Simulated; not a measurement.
The calculation used DFT PBE, scalar-relativistic, plane waves, PAW. Settings: cutoff 420 eV, Γ-centred meshes spaced at most about 0.3 Å⁻¹, and about 0.25 Å⁻¹ or finer for metals (2π included), Gaussian smearing. No spin polarisation in the final relaxations.

These are static total energies at zero pressure. All come from trial cells, and lower structures may exist.

Question: Which of these relaxed structures of AgB₂Au is the lowest in energy?
1.

```
Ag B Au
1.0
     3.50009    0.00000    0.00000
     0.00000    3.50009    0.00000
     0.00000    0.00000    4.38187
Ag B Au
1 2 1
Direct
  0.50000 0.50000 0.50000
  0.00000 0.00000 0.50000
  0.50000 0.50000 0.00000
  0.00000 0.00000 0.00000
```

2.

```
Ag B Au
1.0
     3.19495    0.00000    0.00000
     0.00000    3.19495    0.00000
     0.00000    0.00000    5.43325
Ag B Au
1 2 1
Cartesian
  0.0000 0.0000 2.7166
  1.5975 1.5975 0.8317
  1.5975 1.5975 4.6015
  0.0000 0.0000 0.0000
```

3.

```
Ag B Au
1.0
     3.78301    0.00000    0.00000
     0.00000    4.53565    0.00000
     0.00000    0.00000    5.22272
Ag B Au
1 2 1
Cartesian
  1.8915 0.0000 0.0000
  0.0000 0.0000 3.4939
  0.0000 0.0000 1.7288
  1.8915 0.0000 2.6114
```

Answer: 3. It has space group Pmmm (No. 47); the next, 1, with space group P4/mmm (No. 123), lies 151 meV/atom higher. Counting B atoms around Ag and Au (those within 1.25 times the shortest such distance or 1.15 times the sum of covalent radii; a plus sign parts nearer from farther groups), the lowest has Ag 4, Au 4 and the next has Ag 2+4, Au 2+4. The lowest holds B–B pairs (shortest 1.77 Å); in the next the shortest B–B distance is 3.31 Å. Even the lowest lies +1.02 eV/atom against the elements.

No dispersion correction is applied, so the spacing and binding between layers, chains or molecules are poorly described (Pmmm), and this can change margins and order among such cells. These runs have no spin–orbit coupling, which can matter for Au. Cells relaxed within their symmetry can be saddle points. Some types were kept out of the candidates beforehand, so the set may lack a known form.

Timing: 3 of the runs behind this (PBE cell relaxation; inputs of 4 atoms) took 56 s to 2.3 min of wall time each, on one thread of Arm Neoverse V1. Launch command: `dft run input.yaml --threads 1 --pin off --max-ram 2560MiB --backend cpu --events-out ev --progress --plain --runs-dir out`. The hosts were shared, and the program was a development build.
